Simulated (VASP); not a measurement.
Write the native input for VASP 6.6.1 that does the following.

```
Task                   : relaxation of cell and atoms
Functional             : PBE
Potentials or basis    : VASP PAW PBE potentials, release 64 (Sn_d, Ge_d)
Cutoff                 : 520 eV
k mesh                 : 7 × 7 × 4
Occupations            : gaussian, width 0.15 eV
Spin                   : no spin polarisation
Further INCAR settings : PREC = Normal; ALGO = Fast; EDIFF = 0.0001; IBRION = 2; EDIFFG = -0.08; NSW = 24; ISIF = 3
```

The structure of SnGe lies in POSCAR:

```
SnGe
1.0
    3.4521467900      0.0000000000      0.0000000000
   -1.7260734000      2.9896468200      0.0000000000
    0.0000000000      0.0000000000      5.4911934600
Sn Ge
1 1
Direct
    0.0000000000      0.0000000000      0.0000000000
    0.0000000000      0.0000000000      0.5000000000
```

The cell was built by a generator and needn't be a form met in nature.

The input as run:

INCAR

```
  PREC = Normal
  ENCUT = 520
  EDIFF = 1E-4
  ISMEAR = 0
  SIGMA = 0.15
  LREAL = False
  LASPH = True
  NELM = 60
  ALGO = Fast
  ISIF = 3
  LWAVE = False
  LCHARG = False
  GGA = PE
  IBRION = 2
  NSW = 24
  EDIFFG = -0.08
```

KPOINTS

```
Automatic mesh
0
Gamma
  7 7 4
```

Potentials or basis: VASP PAW PBE potentials, release 64 (Sn_d, Ge_d).

Command:

```sh
$ cat potpaw_PBE.64/Sn_d/POTCAR potpaw_PBE.64/Ge_d/POTCAR > POTCAR
$ mpirun -np 1 vasp_std > vasp.out
```

Results of the run:

| Property | Result |
| --- | --- |
| Relaxed volume | 24.05 Å³/atom |
| Relaxed cell | a = 3.101 Å, b = 3.101 Å, c = 5.776 Å, α = 90.00°, β = 90.00°, γ = 120.00° |
| Space group after relaxing (to 0.05 Å) | P6/mmm (No. 191) |
| Energy gained by relaxing | 211.7 meV/atom |
| Ionic steps | 12 |
| Pressure after relaxing | 0.2 GPa |
| Band gap on the k mesh | none (metal or under the smearing width) |

Caveat: the volume moved by over 15 % at a fixed basis, so the end points are rough.

Run time: 50 s on 1 thread of Intel(R) Xeon(R) Platinum 8488C (Sapphire Rapids), with other jobs on the host, peak memory 0.15 GiB.
